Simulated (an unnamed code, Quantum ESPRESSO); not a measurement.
# Evanescent states of LiCl, rock salt type, lattice constant set to 5.072 Å, part 2 of 3

Aim: how fast states decay in the gap of LiCl, rock salt type, lattice constant set to 5.072 Å.

Quantum ESPRESSO 7.5; plane-wave DFT, LDA, GBRV ultrasoft pseudopotentials; cross-check by the unnamed code with PAW datasets.

So far. Step 2 (SCF with pw.x): The run needed 6 iterations to bring the estimated error under 1e-09 Ry.

The structure was built from a prototype and need not be the compound's stable phase.

## 3. Complex bands with pwcond.x

Level of this step: complex band structure by pwcond; plane-wave DFT, LDA, GBRV ultrasoft pseudopotentials (Quantum ESPRESSO).

ikind = 0 solves one period of the crystal for all kz, real and complex, at each energy and k across. ewind and epsproj trim the two-dimensional plane-wave basis; nz1 sets the subslabs.

The input, cbs.in:

```
&inputcond
  outdir = './out'
  prefixl = 'scf'
  band_file = 'cbs'
  ikind = 0
  ewind = 4.0
  epsproj = 1e-05
  nz1 = 7
  energy0 = 7.44
  denergy = -0.24
/
4
  0.00000000 0.00000000 1.00000000
  0.50000000 0.00000000 1.00000000
  0.50000000 0.50000000 1.00000000
  0.25000000 0.00000000 1.00000000
40
```

The run is started by

```console
> OMP_NUM_THREADS=1 mpirun -n 2 pwcond.x -in cbs.in > cbs.out
```

Log:

```text
[banner, memory and clock lines left out]
Program PWCOND v.7.5 starts

          URL

     ./out/scf.save/

     IMPORTANT: XC functional enforced from input :
     Exchange-correlation= PZ
                           (   1   1   0   0   0   0   0)
     Any further DFT definition will be discarded
     Please, verify this is what you really want

     negative rho (up, down):  2.901E-02 0.000E+00
     Reading collected, re-writing distributed wavefunctions

===== INPUT FILE containing the left lead =====

     GEOMETRY:

     lattice parameter (alat)  =       6.7774  a.u.
     the volume                =     440.2550 (a.u.)^3
     the cross section         =      45.9331 (a.u.)^2
     l of the unit cell        =       1.4142 (alat)
     number of atoms/cell      =            4
     number of atomic types    =            2

     crystal axes: (cart. coord. in units of alat)
               a(1) = (  1.0000  0.0000  0.0000 )
               a(2) = (  0.0000  1.0000  0.0000 )
               a(3) = (  0.0000  0.0000  1.4142 )

   Cartesian axes

     site n.     atom                  positions (alat units)
          1        Li     tau(  1)=(  0.0000  0.0000  1.4142  )
          2        Cl     tau(  2)=(  0.5000  0.5000  1.4142  )
          3        Li     tau(  3)=(  0.5000  0.5000  0.7071  )
          4        Cl     tau(  4)=(  0.0000  0.0000  0.7071  )

     nr1s                      =           27
     nr2s                      =           27
     nr3s                      =           40
     nr1sx                     =           27
     nr2sx                     =           27
     nr3sx                     =           40
     nr1                       =           32
     nr2                       =           32
     nr3                       =           45
     nr1x                      =           32
     nr2x                      =           32
     nr3x                      =           45

 _______________________________
  Radii of nonlocal spheres:

     type       ibeta     ang. mom.          radius (alat units)
       Li         1         0                    0.2975
       Li         2         0                    0.2975
       Li         3         0                    0.2975
       Li         4         1                    0.2975
       Li         5         1                    0.2975
       Cl         1         0                    0.1927
       Cl         2         0                    0.1927
       Cl         3         1                    0.1927
       Cl         4         1                    0.1927
       Cl         5         2                    0.1927
       Cl         6         2                    0.1927
----- General information -----

----- Complex band structure calculation -----

     nrx                       =           27
     nry                       =           27
     nz1                       =            7

     energy0               =         7.4E+00
     denergy               =        -2.4E-01
     nenergy               =         40
     ecut2d                =         4.0E+01
     ewind                 =         4.0E+00
     epsproj               =         1.0E-05

     number of k_|| points=    4
                       cryst. coord.
        k(    1) = (   0.0000000   0.0000000), wk =   0.2500000
        k(    2) = (   0.5000000   0.0000000), wk =   0.2500000
        k(    3) = (   0.5000000   0.5000000), wk =   0.2500000
        k(    4) = (   0.2500000   0.0000000), wk =   0.2500000
----- Information about left lead -----

     nocros                   =           27
     noins                    =           27
     norb                     =           81
     norbf                    =           81
     nrz                      =           40

      iorb      type   ibeta   ang. mom.   m       position (alat)
        1        1       1        0        1   taunew(   1)=(  0.0000  0.0000  0.0000)
        2        1       2        0        1   taunew(   2)=(  0.0000  0.0000  0.0000)
        3        1       3        0        1   taunew(   3)=(  0.0000  0.0000  0.0000)
        4        1       4        1        1   taunew(   4)=(  0.0000  0.0000  0.0000)
        5        1       4        1        2   taunew(   5)=(  0.0000  0.0000  0.0000)
        6        1       4        1        3   taunew(   6)=(  0.0000  0.0000  0.0000)
        7        1       5        1        1   taunew(   7)=(  0.0000  0.0000  0.0000)
        8        1       5        1        2   taunew(   8)=(  0.0000  0.0000  0.0000)
        9        1       5        1        3   taunew(   9)=(  0.0000  0.0000  0.0000)
       10        2       1        0        1   taunew(  10)=(  0.5000  0.5000  0.0000)
       11        2       2        0        1   taunew(  11)=(  0.5000  0.5000  0.0000)
       12        2       3        1        1   taunew(  12)=(  0.5000  0.5000  0.0000)
       13        2       3        1        2   taunew(  13)=(  0.5000  0.5000  0.0000)
       14        2       3        1        3   taunew(  14)=(  0.5000  0.5000  0.0000)
       15        2       4        1        1   taunew(  15)=(  0.5000  0.5000  0.0000)
       16        2       4        1        2   taunew(  16)=(  0.5000  0.5000  0.0000)
       17        2       4        1        3   taunew(  17)=(  0.5000  0.5000  0.0000)
       18        2       5        2        1   taunew(  18)=(  0.5000  0.5000  0.0000)
       19        2       5        2        2   taunew(  19)=(  0.5000  0.5000  0.0000)
       20        2       5        2        3   taunew(  20)=(  0.5000  0.5000  0.0000)
       21        2       5        2        4   taunew(  21)=(  0.5000  0.5000  0.0000)
       22        2       5        2        5   taunew(  22)=(  0.5000  0.5000  0.0000)
       23        2       6        2        1   taunew(  23)=(  0.5000  0.5000  0.0000)
       24        2       6        2        2   taunew(  24)=(  0.5000  0.5000  0.0000)
       25        2       6        2        3   taunew(  25)=(  0.5000  0.5000  0.0000)
       26        2       6        2        4   taunew(  26)=(  0.5000  0.5000  0.0000)
       27        2       6        2        5   taunew(  27)=(  0.5000  0.5000  0.0000)
       28        1       1        0        1   taunew(  28)=(  0.5000  0.5000  0.7071)
       29        1       2        0        1   taunew(  29)=(  0.5000  0.5000  0.7071)
       30        1       3        0        1   taunew(  30)=(  0.5000  0.5000  0.7071)
       31        1       4        1        1   taunew(  31)=(  0.5000  0.5000  0.7071)
       32        1       4        1        2   taunew(  32)=(  0.5000  0.5000  0.7071)
       33        1       4        1        3   taunew(  33)=(  0.5000  0.5000  0.7071)
       34        1       5        1        1   taunew(  34)=(  0.5000  0.5000  0.7071)
       35        1       5        1        2   taunew(  35)=(  0.5000  0.5000  0.7071)
       36        1       5        1        3   taunew(  36)=(  0.5000  0.5000  0.7071)
       37        2       1        0        1   taunew(  37)=(  0.0000  0.0000  0.7071)
       38        2       2        0        1   taunew(  38)=(  0.0000  0.0000  0.7071)
       39        2       3        1        1   taunew(  39)=(  0.0000  0.0000  0.7071)
       40        2       3        1        2   taunew(  40)=(  0.0000  0.0000  0.7071)
       41        2       3        1        3   taunew(  41)=(  0.0000  0.0000  0.7071)
       42        2       4        1        1   taunew(  42)=(  0.0000  0.0000  0.7071)
       43        2       4        1        2   taunew(  43)=(  0.0000  0.0000  0.7071)
       44        2       4        1        3   taunew(  44)=(  0.0000  0.0000  0.7071)
       45        2       5        2        1   taunew(  45)=(  0.0000  0.0000  0.7071)
       46        2       5        2        2   taunew(  46)=(  0.0000  0.0000  0.7071)
       47        2       5        2        3   taunew(  47)=(  0.0000  0.0000  0.7071)
       48        2       5        2        4   taunew(  48)=(  0.0000  0.0000  0.7071)
       49        2       5        2        5   taunew(  49)=(  0.0000  0.0000  0.7071)
       50        2       6        2        1   taunew(  50)=(  0.0000  0.0000  0.7071)
       51        2       6        2        2   taunew(  51)=(  0.0000  0.0000  0.7071)
       52        2       6        2        3   taunew(  52)=(  0.0000  0.0000  0.7071)
       53        2       6        2        4   taunew(  53)=(  0.0000  0.0000  0.7071)
       54        2       6        2        5   taunew(  54)=(  0.0000  0.0000  0.7071)
       55        1       1        0        1   taunew(  55)=(  0.0000  0.0000  1.4142)
       56        1       2        0        1   taunew(  56)=(  0.0000  0.0000  1.4142)
       57        1       3        0        1   taunew(  57)=(  0.0000  0.0000  1.4142)
       58        1       4        1        1   taunew(  58)=(  0.0000  0.0000  1.4142)
       59        1       4        1        2   taunew(  59)=(  0.0000  0.0000  1.4142)
       60        1       4        1        3   taunew(  60)=(  0.0000  0.0000  1.4142)
       61        1       5        1        1   taunew(  61)=(  0.0000  0.0000  1.4142)
       62        1       5        1        2   taunew(  62)=(  0.0000  0.0000  1.4142)
       63        1       5        1        3   taunew(  63)=(  0.0000  0.0000  1.4142)
       64        2       1        0        1   taunew(  64)=(  0.5000  0.5000  1.4142)
       65        2       2        0        1   taunew(  65)=(  0.5000  0.5000  1.4142)
       66        2       3        1        1   taunew(  66)=(  0.5000  0.5000  1.4142)
       67        2       3        1        2   taunew(  67)=(  0.5000  0.5000  1.4142)
       68        2       3        1        3   taunew(  68)=(  0.5000  0.5000  1.4142)
       69        2       4        1        1   taunew(  69)=(  0.5000  0.5000  1.4142)
       70        2       4        1        2   taunew(  70)=(  0.5000  0.5000  1.4142)
       71        2       4        1        3   taunew(  71)=(  0.5000  0.5000  1.4142)
       72        2       5        2        1   taunew(  72)=(  0.5000  0.5000  1.4142)
       73        2       5        2        2   taunew(  73)=(  0.5000  0.5000  1.4142)
       74        2       5        2        3   taunew(  74)=(  0.5000  0.5000  1.4142)
       75        2       5        2        4   taunew(  75)=(  0.5000  0.5000  1.4142)
       76        2       5        2        5   taunew(  76)=(  0.5000  0.5000  1.4142)
       77        2       6        2        1   taunew(  77)=(  0.5000  0.5000  1.4142)
       78        2       6        2        2   taunew(  78)=(  0.5000  0.5000  1.4142)
       79        2       6        2        3   taunew(  79)=(  0.5000  0.5000  1.4142)
       80        2       6        2        4   taunew(  80)=(  0.5000  0.5000  1.4142)
       81        2       6        2        5   taunew(  81)=(  0.5000  0.5000  1.4142)
 ngper, shell number =          145          23
 ngper, n2d =          145          91
---  E-Ef =    7.4400000  k =    0.0000000   0.0000000
---  ie =          1  ik =          1
 Nchannels of the left tip =            1
 Right moving states:
   k1(2pi/a)   k2(2pi/a)   E-Ef (eV)
   0.3367689   0.0000000   7.4400000
 Left moving states:
   k1(2pi/a)   k2(2pi/a)   E-Ef (eV)
  -0.3367689   0.0000000   7.4400000

---  E-Ef =    7.2000000  k =    0.0000000   0.0000000
---  ie =          2  ik =          1
 Nchannels of the left tip =            1
 Right moving states:
   k1(2pi/a)   k2(2pi/a)   E-Ef (eV)
   0.2992124   0.0000000   7.2000000
 Left moving states:
   k1(2pi/a)   k2(2pi/a)   E-Ef (eV)
  -0.2992124   0.0000000   7.2000000
[... further energies and points left out ...]
---  E-Ef =   -1.6800000  k =    0.2500000   0.0000000
---  ie =         39  ik =          4
 Nchannels of the left tip =            2
 Right moving states:
   k1(2pi/a)   k2(2pi/a)   E-Ef (eV)
   0.1697969   0.0000000  -1.6800000
  -0.2384641  -0.0000000  -1.6800000
 Left moving states:
   k1(2pi/a)   k2(2pi/a)   E-Ef (eV)
  -0.1697969   0.0000000  -1.6800000
   0.2384641  -0.0000000  -1.6800000

---  E-Ef =   -1.9200000  k =    0.2500000   0.0000000
---  ie =         40  ik =          4
 Nchannels of the left tip =            2
 Right moving states:
   k1(2pi/a)   k2(2pi/a)   E-Ef (eV)
   0.0494675   0.0000000  -1.9200000
  -0.3189441  -0.0000000  -1.9200000
 Left moving states:
   k1(2pi/a)   k2(2pi/a)   E-Ef (eV)
  -0.0494676   0.0000000  -1.9200000
   0.3189441  -0.0000000  -1.9200000

Note: The following floating-point exceptions are signalling: IEEE_UNDERFLOW_FLAG IEEE_DENORMAL
Note: The following floating-point exceptions are signalling: IEEE_UNDERFLOW_FLAG IEEE_DENORMAL
```

Numbers from this step:

| Property | Result |
| --- | --- |
| peak of the smallest κ at the zone centre | 0.48 Å⁻¹ |
| energy of the peak at the zone centre | 2.88 eV |
| peak of the smallest κ at (1/2, 0) | 0.433 Å⁻¹ |
| peak of the smallest κ at (1/4, 0) | 0.497 Å⁻¹ |

K across = (0, 0) in the cell's reciprocal vectors; values within 0.0025 1/Å of each other count once, columns are sorted by size at each energy, a dash where no further value was kept. Im kz of the slowest decaying states against energy, zero at the highest filled level of the SCF mesh:

```tsv
energy (eV)	decay 1 (Å⁻¹)	decay 2 (Å⁻¹)	decay 3 (Å⁻¹)
-1.92	0.616	1.49	1.64
-1.68	0.51	1.48	1.62
-1.44	0.364	1.46	1.60
-1.20	1.44	1.58	1.88
-0.96	1.43	1.56	1.86
-0.72	1.41	1.54	1.84
-0.48	1.39	1.52	1.82
-0.24	1.37	1.50	1.80
0.00	0.038	0.05	1.36
0.24	0.201	0.315	1.34
0.72	0.326	0.503	1.30
0.96	0.366	0.562	1.29
1.20	0.398	0.609	1.27
1.44	0.423	0.648	1.25
1.68	0.442	0.68	1.24
1.92	0.457	0.708	1.22
2.16	0.468	0.732	1.21
2.40	0.475	0.753	1.19
2.64	0.479	0.771	1.17
2.88	0.48	0.787	1.16
3.12	0.477	0.801	1.14
3.36	0.471	0.813	1.12
3.60	0.463	0.824	1.10
3.84	0.452	0.834	1.07
4.08	0.438	0.842	1.03
4.32	0.42	0.85	1.00
4.56	0.4	0.857	0.969
4.80	0.376	0.864	0.934
5.28	0.313	0.86	0.876
5.52	0.272	0.821	0.882
5.76	0.22	0.779	0.889
6.00	0.146	0.734	0.898
6.24	0.687	0.887	0.909
6.48	0.636	0.745	0.929
6.72	0.58	0.622	0.974
6.96	0.515	0.518	0.956
7.20	0.405	0.447	0.938
7.44	0.271	0.362	0.919
```

K across = (0, 0) in the cell's reciprocal vectors. Table of Re kz of states that move upwards by energy, zero at the highest filled level of the SCF mesh:

```tsv
energy (eV)	channel 1 (Å⁻¹)	channel 2 (Å⁻¹)	channel 3 (Å⁻¹)
-1.92	0.547	-	-
-1.68	0.609	-	-
-1.44	-0.568	-	-
-1.20	-0.505	0.0739	0.0739
-0.96	-0.441	0.397	0.397
-0.72	-0.373	0.575	0.575
-0.48	-0.506	-0.506	-0.296
-0.24	-0.336	-0.336	-0.203
0.00	-	-	-
0.24	-	-	-
0.72	-	-	-
0.96	-	-	-
1.20	-	-	-
1.44	-	-	-
1.68	-	-	-
1.92	-	-	-
2.16	-	-	-
2.40	-	-	-
2.64	-	-	-
2.88	-	-	-
3.12	-	-	-
3.36	-	-	-
3.60	-	-	-
3.84	-	-	-
4.08	-	-	-
4.32	-	-	-
4.56	-	-	-
4.80	-	-	-
5.28	-	-	-
5.52	-	-	-
5.76	-	-	-
6.00	-	-	-
6.24	0.0866	-	-
6.48	0.194	-	-
6.72	0.263	-	-
6.96	0.320	-	-
7.20	0.371	-	-
7.44	0.417	-	-
```

K across = (1/2, 0) in the cell's reciprocal vectors; values within 0.0025 1/Å of each other count once, columns are sorted by size at each energy, a dash where no further value was kept. Table of Im kz of the slowest decaying states by energy, zero at the highest filled level of the SCF mesh:

```tsv
energy (eV)	decay 1 (Å⁻¹)	decay 2 (Å⁻¹)	decay 3 (Å⁻¹)
-1.92	0.106	1.18	1.43
-1.44	1.08	1.41	2.28
-0.96	0.937	1.39	2.25
-0.48	0.651	1.36	2.22
-0.24	0.077	0.386	1.35
0.00	0.195	0.706	1.34
0.24	0.256	0.806	1.32
0.72	0.332	0.897	1.30
1.20	0.378	0.936	1.27
1.68	0.408	0.952	1.24
2.16	0.425	0.955	1.21
2.64	0.432	0.949	1.18
2.88	0.433	0.944	1.16
3.36	0.428	0.928	1.12
3.84	0.416	0.908	1.09
4.32	0.395	0.882	1.05
4.80	0.364	0.852	1.01
5.28	0.32	0.818	0.964
5.76	0.256	0.779	0.917
6.00	0.209	0.757	0.892
6.48	0.709	0.84	1.74
6.96	0.655	0.781	1.7
7.44	0.591	0.714	1.66
```

K across = (1/2, 1/2) in the cell's reciprocal vectors; values within 0.0025 1/Å of each other count once, columns are sorted by size at each energy, a dash where no further value was kept. The Im kz of the slowest decaying states by energy, zero at the highest filled level of the SCF mesh:

```tsv
energy (eV)	decay 1 (Å⁻¹)	decay 2 (Å⁻¹)	decay 3 (Å⁻¹)
-1.92	0.782	1.99	2.12
-1.68	0.705	1.96	2.10
-1.20	0.046	1.91	2.07
-0.96	0.23	0.552	1.89
-0.72	0.311	0.698	1.86
-0.24	0.411	0.847	1.8
0.00	0.445	0.899	1.77
0.24	0.472	0.943	1.73
0.72	0.513	1.02	1.66
0.96	0.528	1.07	1.61
1.20	0.54	1.11	1.56
1.68	0.558	1.21	1.43
1.92	0.564	1.27	1.36
2.16	0.567	1.29	1.33
2.64	0.57	1.15	1.43
2.88	0.569	1.09	1.47
3.36	0.564	1	1.51
3.60	0.559	0.958	1.53
3.84	0.553	0.919	1.54
4.32	0.537	0.843	1.56
4.56	0.527	0.807	1.57
4.80	0.515	0.77	1.57
5.28	0.488	0.696	1.54
5.52	0.471	0.657	1.52
5.76	0.453	0.617	1.50
6.24	0.41	0.53	1.45
6.48	0.384	0.482	1.42
6.72	0.355	0.429	1.40
7.20	0.28	0.298	1.35
7.44	0.203	0.23	1.32
```

K across = (1/4, 0) in the cell's reciprocal vectors; values within 0.0025 1/Å of each other count once, columns are sorted by size at each energy, a dash where no further value was kept. Im kz of the slowest decaying states against energy, zero at the highest filled level of the SCF mesh:

```tsv
energy (eV)	decay 1 (Å⁻¹)	decay 2 (Å⁻¹)	decay 3 (Å⁻¹)
-1.92	0.772	1.45	1.64
-1.68	0.688	1.44	1.61
-1.20	0.444	1.42	1.56
-0.96	0.107	0.19	1.41
-0.72	0.126	1.39	1.51
-0.24	1.37	1.46	1.74
0.00	0.092	0.164	1.36
0.24	0.256	0.389	1.34
0.72	0.356	0.622	1.32
0.96	0.389	0.7	1.30
1.20	0.415	0.768	1.26
1.68	0.454	0.903	1.16
1.92	0.467	1.03	1.25
2.16	0.478	1.03	1.23
2.64	0.492	1.03	1.20
2.88	0.495	1.02	1.19
3.36	0.497	1.01	1.15
3.60	0.495	0.999	1.14
3.84	0.49	0.99	1.12
4.32	0.477	0.967	1.08
4.56	0.467	0.954	1.07
4.80	0.455	0.94	1.05
5.28	0.423	0.911	1.01
5.52	0.403	0.894	0.99
5.76	0.379	0.877	0.97
6.24	0.315	0.839	0.932
6.48	0.269	0.819	0.917
6.72	0.204	0.797	0.888
7.20	0.602	0.751	0.945
7.44	0.181	0.455	0.725
```

(Part 2 of 3 ends here.)

[Logs are printed without paths, hosts, clocks, repeated set-up lines and the standing remarks that a program may print on its own settings, such as how far it seeks lower states.]

[Hosts, paths, dates, database ids (printed as entryN), source tags and the programs' standing remarks are cut or masked in the printed files.]

[Maps of the electrostatic potential energy from the unnamed code leave out the sawtooth potential of an applied field or a dipole correction, so their vacuum need not be flat; planar profiles and work functions include it.]
